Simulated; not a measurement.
All numbers below come from an electronic-structure code, DFT PBE, scalar-relativistic, plane waves, PAW. Settings: cutoff 420 eV, Γ-centred meshes spaced at most about 0.3 Å⁻¹, and about 0.25 Å⁻¹ or finer for metals (2π included), Gaussian smearing. No spin polarisation.

These are static total energies at zero pressure.

Compare these two cells of Ga2SnSe2, each relaxed at this level.

A.

Space group P-3m1 (No. 164). a = 3.737 Å, b = 3.737 Å, c = 10.782 Å, α = 90.00°, β = 90.00°, γ = 120.00°
```tsv
atom	site	symmetry	x	y	z
Ga	2d	3m.	0.3333	0.6667	0.2082
Sn	1a	-3m.	0.0000	0.0000	0.0000
Se	2d	3m.	0.3333	0.6667	0.6743
```

B.

Space group I4/mmm (No. 139). a = 5.199 Å, b = 5.199 Å, c = 8.573 Å, α = 90.00°, β = 90.00°, γ = 90.00°
| atom | site | symmetry | x | y | z |
| --- | --- | --- | --- | --- | --- |
| Ga | 4e | 4mm | 0.0000 | 0.0000 | 0.3528 |
| Sn | 2a | 4/mmm | 0.0000 | 0.0000 | 0.0000 |
| Se | 4d | -4m2 | 0.0000 | 0.5000 | 0.2500 |

Question: Which form is favoured at zero pressure, and by what margin per atom?

Answer: A is lower, by 130 meV/atom. A has space group P-3m1 (No. 164), 26.1 Å³/atom and no gap on its mesh; B has space group I4/mmm (No. 139), 23.2 Å³/atom and no gap. Counting Se atoms around Ga and Sn (those within 1.25 times the shortest such distance or 1.15 times the sum of covalent radii, 1.27 where that leaves under three; the shortest distance is added where it exceeds 1.18 times the sum of covalent radii), A has Ga 3, Sn 6 from 4.1 Å and B has Ga 4, Sn 8 from 3.4 Å. In A, around Ga lie 3 Se at 2.50 Å and 3 Sn at 3.11 Å; around Sn lie 6 Ga at 3.11 Å; Se is surrounded by 3 Ga at 2.50 Å. In B, around Ga lie 1 Ga at 2.52 Å, 4 Se at 2.74 Å and 1 Sn at 3.02 Å; around Sn lie 2 Ga at 3.02 Å and 8 Se at 3.37 Å; around Se lie 4 Ga at 2.74 Å and 4 Sn at 3.37 Å. Both come from invented guesses.

Weakly bound directions are ill-defined at this level, which has no dispersion term (P-3m1), and this can change margins and order among such cells. Cells relaxed within their symmetry can be saddle points.
